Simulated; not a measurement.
**Na2PAu, a known structure type with other elements, at an estimated volume**

```
P Au Na
1.0
     4.51114    3.67640    0.00000
     4.51114   -3.67640    0.00000
     0.00000    0.00000   -5.67941
P Au Na
2 2 4
Direct
  0.20760 0.79240 0.75000
  0.79240 0.20760 0.25000
  0.50000 0.50000 0.00000
  0.50000 0.50000 0.50000
  0.66140 0.98360 0.75000
  0.33860 0.01640 0.25000
  0.98360 0.66140 0.25000
  0.01640 0.33860 0.75000
```

Level: PBE, no spin polarisation; 420 eV; 5×5×5 Γ-centred mesh; methfessel-paxton occupations (width 0.0563 eV); the program, fixed geometry.

Problem. Which atom feels the largest force, and which way?

Solution. The largest is on P2 (and as large on other atoms): 1.26 eV/Å, components (0.00, -1.26, 0.00). It makes 33° with the line to a nearest neighbour, Au3 at 2.58 Å, pointing towards it.

Problem. What is the band gap?

Solution. The gap is 0.33 eV, indirect (the least direct gap found is 0.62 eV).

Problem. Is the cell too large or too small?

Solution. The pressure is -3.7 GPa (compression positive), so with the atoms held at these fractions the cell would first shrink; the forces are large, so a full relaxation may end otherwise. The principal stresses -6.5, -2.5, -2.3 GPa differ, so its shape would change too.

Problem. How is the charge shared?

Solution. Bader charges in e: Na +0.81, P -1.09, Au -0.52. In the mean Na gives up most and P takes most.

Problem. What is the formation energy?

Solution. -0.44 eV an atom against the elements' usual phases (free molecules for gases, crystals otherwise, with no correction for O₂ or N₂), so it is bound against them; other compounds may still compete. Relaxing would lower it.

Origin: a known structure type with other elements, at an estimated volume, so it need not be a known compound. Caveats: no spin-orbit coupling, which can shift this gap by tenths of an eV.

Cost: the run behind this (8 atoms in its input) took 58 s (wall time) on one thread (processor not recorded). The program was a development build.
